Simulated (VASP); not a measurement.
GePd:

```xyz
6
Lattice="4.9947 0.0000 0.0000 0.0000 4.9947 0.0000 0.0000 0.0000 4.9947" Properties=species:S:1:pos:R:3 pbc="T T T"
Ge    0.0000    2.4974    2.4974
Ge    2.4974    0.0000    2.4974
Ge    2.4974    2.4974    0.0000
Pd    2.4974    0.0000    0.0000
Pd    0.0000    2.4974    0.0000
Pd    0.0000    0.0000    2.4974
```

The cell was built by a generator and needn't be a form met in nature.

```yaml
Program: VASP 6.6.1
Task: relaxation of cell and atoms
Functional: PBE
Potentials_or_basis: VASP PAW PBE potentials, release 64 (Ge_d, Pd)
Cutoff: 520 eV
k_mesh: 4 × 4 × 4
Occupations: gaussian, width 0.15 eV
Spin: no spin polarisation
```

At the start: pressure -3.6 GPa; volume 20.77 Å³/atom.

Q: Where does the relaxation end?

A: Over 3 steps the energy falls by 7.5 meV/atom and the volume is 20.05 Å³/atom (-3.4 %); space group Pm-3m (No. 221, to 0.05 Å).

The path:
```tsv
step	energy change (eV)	largest force (eV/Å)	pressure (GPa)	volume (Å³)
1	0.0000	0.0000	-3.56	124.60
2	-0.0104	0.0000	3.14	116.47
3	-0.0448	0.0000	0.31	120.31
```

Final structure:
```
Ge Pd
1.0
     4.93667    0.00000    0.00000
     0.00000    4.93667    0.00000
     0.00000    0.00000    4.93667
Ge Pd
3 3
Direct
  0.00000 0.50000 0.50000
  0.50000 0.00000 0.50000
  0.50000 0.50000 0.00000
  0.50000 0.00000 0.00000
  0.00000 0.50000 0.00000
  0.00000 0.00000 0.50000
```

Timing: the PBE cell relaxation behind this (6 atoms in its input) took 32 s of wall time on 2 MPI ranks of Intel Xeon Platinum 8488C (Sapphire Rapids). Command: `mpirun -np 2 vasp_std > vasp.out`. The host was shared with other jobs, which can slow a run.
